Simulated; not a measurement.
Pt2Rh: settings compared

input.yaml:

```yaml
crystal:
  lattice:
    - [5.200993, 0.0, 0.0]
    - [0.0, 5.200993, 0.0]
    - [0.0, 0.0, 3.646502]
  atoms:
    - { symbol: Rh, position: [0.0, 0.0, 0.0] }
    - { symbol: Rh, position: [0.5, 0.5, 0.5] }
    - { symbol: Pt, position: [0.3077, 0.3077, 0.0] }
    - { symbol: Pt, position: [0.1923, 0.8077, 0.5] }
    - { symbol: Pt, position: [0.6923, 0.6923, 0.0] }
    - { symbol: Pt, position: [0.8077, 0.1923, 0.5] }
  symmetry: { tolerance: 0.0003 }
kpoints:
  mp_grid: { grid: [4, 4, 5], shift: [0, 0, 0] }
magnetization:
  spin_polarized: false
scf:
  occupations: { method: fermi_dirac }
hamiltonian:
  pseudopotentials: { kind: paw }
  xc: pbe
basis:
  ecutwfc: 420
output:
  forces: true
  stress: true
  eigenvalues: true
```

Launch command:

```bash
dft run input.yaml --threads 1 --pin off --max-ram 2560MiB --backend cpu --events-out ev --progress --plain --runs-dir out
```

Origin of the cell: a known structure type with other elements, at an estimated volume, so it need not be a known compound.

The smearing width isn't typed, so it takes its default of 0.1 eV.

Output of this run (shortened):

```
Pseudopotentials: kind: paw
Pseudopotential: Rh, paw, valence charge 17, recommended cutoff 420 eV (normal), Rh.paw
Pseudopotential: Pt, paw, valence charge 18, recommended cutoff 420 eV (normal), Pt.paw
Functional definition: PBE
  exchange = pbe_x(kappa = kappa, mu = beta*pi^2/3)
  correlation = pbe_c(beta = beta)
Crystal: 6 atoms, lattice volume = 98.639 Å³
Basis set: ecut = 420 eV, 1917 PW (Γ), exchange–correlation on 72×72×50 points (8 copies of the dense FFT grid, shifted against one another)
Bands: 64, of which v1, the nominal top of the filled ones, is band 53 counted from 1 (52 counted from 0)
Symmetry: 16 space group operations
Space group: P42/mnm (ITA 136), of the structure as read, at distance tolerance 1.4e-3 Å
k-points: 18 of 80
[… 4 lines left out …]
Initial density: superposition of atomic densities (neutral atoms: chi_scale 0, normalization atom), corrected by the library's trained network
Functional: x = pbe(κ = 0.804, μ = 0.219515), c = pbe(β = 0.066725)
SCF iter   1: F=—  HF=-62887.479332 eV  Δρ=8.61e-3  dr2=2.14e-2  defer=22
SCF iter   2: F=—  HF=-62887.478618 eV  Δρ=4.48e-3  dr2=6.72e-3  defer=24
SCF iter   3: F=—  HF=-62887.478040 eV  Δρ=6.47e-4  dr2=3.44e-4  defer=24
SCF iter   4: F=—  HF=-62887.478096 eV  Δρ=2.02e-4  dr2=3.83e-5  defer=24
SCF iter   5: F=—  HF=-62887.478093 eV  Δρ=5.19e-5  dr2=2.35e-6  defer=24
SCF iter   6: F=—  HF=-62887.478094 eV  Δρ=1.39e-5  dr2=1.33e-7  defer=24
SCF iter   7: F=-62887.478094 eV  HF=-62887.478094 eV  Δρ=3.79e-6  dr2=1.26e-8
SCF 1 converged in 7 iterations: F = -62887.478094 eV  dr2 = 1.26e-8
SCF converged after 7 iterations
Free energy (F): -62887.478094 eV
Harris-Foulkes:  -62887.478094 eV  (|F-HF|=3.14e-9)
Internal energy: -62887.202994 eV  (E = F + TS)
E sigma→0 (E₀):  -62887.340544 eV
Entropy (-TS):   -0.275101 eV (-45.850 meV/atom)
Fermi energy:    19.988704 eV
--- Per-component energies (eV) ---
  E_band       = -1033.032019
  E_kinetic    = 3740.448128
  E_local      = -11597.460840  (includes V_loc(G=0)·N_el)
  E_nonlocal   = 1520.692598
  E_hartree    = 4397.990999
  E_xc         = -1500.302610
  E_vxc        = -1780.855065  (∫ρ·V_xc dr)
  E_paw        = -44999.093566  (= ΣΔE_a)
  E_vpaw       = -1711.842181  (= ΣTr[D̂ρ^β])
  E_aug_tail   = 0.002622  (compensation charges beyond the density's cutoff)
  E_ewald      = -14449.480325
  E_smearing   = -0.275101  (= −TS)
  Σ components = -62887.478094   (vs F -62887.478094, Δ=0.00e0)
--- Forces (eV/Å), atoms counted from 1 ---
  atom   1  Rh     0.000000    -0.000000     0.000000
  atom   2  Rh     0.000000     0.000000     0.000000
  atom   3  Pt    -0.633182    -0.633182     0.000000
  atom   4  Pt     0.633182    -0.633182     0.000000
  atom   5  Pt     0.633182     0.633182     0.000000
  atom   6  Pt    -0.633182     0.633182     0.000000
  max |Σ_I F_I| component: 3.33e-16 eV/Å
--- Stress (GPa, compression-positive) ---
       55.074835       0.000000       0.000000
        0.000000      55.074835       0.000000
        0.000000       0.000000      75.197192
  P = ⅓ Tr σ = 61.7823 GPa (617.823 kbar)
```

The same input was run again with these changes:

1. `scf.occupations.width` default → 0.001
2. `scf.convergence.dr2_threshold` default → 1.0e-09; `basis.ecutwfc` 420 → "18.4 Ry"
3. `hamiltonian.pseudopotentials` { kind: paw } → { kind: nc, accuracy: standard }; `scf.occupations.method` fermi_dirac → methfessel_paxton; `scf.occupations.width` default → 0.2
4. `total_charge` default → -4; `scf.max_iter` default → 50

| run | end | SCF iterations | P (GPa) | max force component (eV/Å) | gap on mesh (eV) | moment (μB) | ΔE(σ→0) (meV/atom) |
| --- | --- | --- | --- | --- | --- | --- | --- |
| base | converged | 7 | 61.78 | 0.633 | none | – | 0 |
| 1 | converged | 7 | 61.47 | 0.622 | none | – | 0.14 |
| 2 | converged | 9 | 56.80 | 0.660 | none | – | 1477.23 |
| 3 | converged | 10 | 64.23 | 0.841 | – | – | – |
| 4 | converged | 9 | – | 0.377 | none | – | – |

Energies are compared only where functional, datasets, charge and starting cell are the same.

Not properties of the system: run 2 (too coarse or loose: `basis.ecutwfc` = "18.4 Ry"), run 3 (too coarse or loose: `scf.occupations.width` = 0.2), run 4 (a charge that the system can't hold).

Caveats of the base run: no moments, though an odd count or open d shells may carry them; no spin-orbit coupling, though heavy elements are present; the given cell is far from equilibrium, with atoms too close or a volume far off; the k mesh is coarse if the cell is a metal.

Run 2: the cutoff lies below the datasets' advice.
Run 3: the cutoff lies below the datasets' advice; wide smearing.
Run 4: charged cell with a uniform background, whose pressure depends on convention.

The base run ran for 6 s on 1 thread of Arm Neoverse V1 (shared host), peak memory 0.39 GiB, from the program's own first density.
